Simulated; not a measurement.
**PtS: computed DOS**

Space group Fm-3m (No. 225). a = 5.049 Å, b = 5.049 Å, c = 5.049 Å, α = 90.00°, β = 90.00°, γ = 90.00°
```tsv
atom	site	symmetry	x	y	z
Pt	4a	m-3m	0.0000	0.0000	0.0000
S	4b	m-3m	0.5000	0.0000	0.0000
```

The runs use the primitive cell with vectors (0.000, 2.524, 2.524), (2.524, 0.000, 2.524), (2.524, 2.524, 0.000) Å, to which the k mesh refers.

The structure comes from a relaxation in the same program, started in the rocksalt type, and has space group Fm-3m. Whether it is a known phase or the ground state wasn't checked.

No spin–orbit coupling, which matters for the heavy atoms here.

All numbers below come from DFT, PBE, all-electron LAPW, scalar-relativistic.

The runs use a Γ-centred 13×13×13 k mesh, Fermi–Dirac smearing of 0.05 eV, basis error target 0.5 meV/atom, no spin polarisation.

States per eV and cell, averaged over 0.6 eV, from -8.2 to 5.4 eV, with energies (bin centres) from the Fermi level; empty bins are left out. The partial columns, the largest 4 alone, are projections on Löwdin-orthogonalised atomic shells (those that the program's projection atoms carry: the occupied ones and, for some elements, an empty d or f shell; other empty shells have no column), summed over atoms of an element. Weights on diffuse s and p shells depend on that basis and aren't pure angular character.

```
E (eV)  total  Pt 5d  S 3p  Pt 6s  S 3s
  -8.0   0.23   0.04  0.14   0.05  0.00
  -7.4   0.94   0.21  0.55   0.16  0.02
  -6.8   1.30   0.31  0.79   0.17  0.02
  -6.2   1.08   0.37  0.64   0.05  0.01
  -5.6   3.88   1.76  2.04   0.02  0.02
  -5.0   1.62   0.85  0.73   0.01  0.01
  -4.4   0.77   0.44  0.32   0.00  0.00
  -3.8   0.34   0.20  0.12   0.00  0.00
  -3.2   1.43   1.20  0.19   0.01  0.01
  -2.6   2.68   2.44  0.15   0.03  0.02
  -2.0   3.29   2.91  0.22   0.08  0.05
  -1.4   3.27   2.44  0.50   0.24  0.06
  -0.8   1.58   0.88  0.52   0.08  0.06
  -0.2   1.06   0.54  0.38   0.05  0.05
   0.4   0.94   0.45  0.37   0.04  0.05
   1.0   0.87   0.36  0.36   0.06  0.04
   1.6   0.80   0.30  0.35   0.07  0.02
   2.2   0.75   0.26  0.34   0.08  0.02
   2.8   0.34   0.07  0.12   0.10  0.02
   3.4   0.29   0.02  0.07   0.13  0.02
   4.0   0.50   0.03  0.10   0.17  0.02
   4.6   1.02   0.05  0.18   0.27  0.03
   5.2   0.95   0.05  0.19   0.26  0.03
```

Problem. Which of the resolved shells contributes most within 0.3 eV of the Fermi level?

Solution. Pt 5d, with 50 % of all states there; S 3p follows with 37 %.

Cost: the run behind this (2 atoms in its input) took 40 s (wall time) on one thread (processor not recorded). The program was a development build.
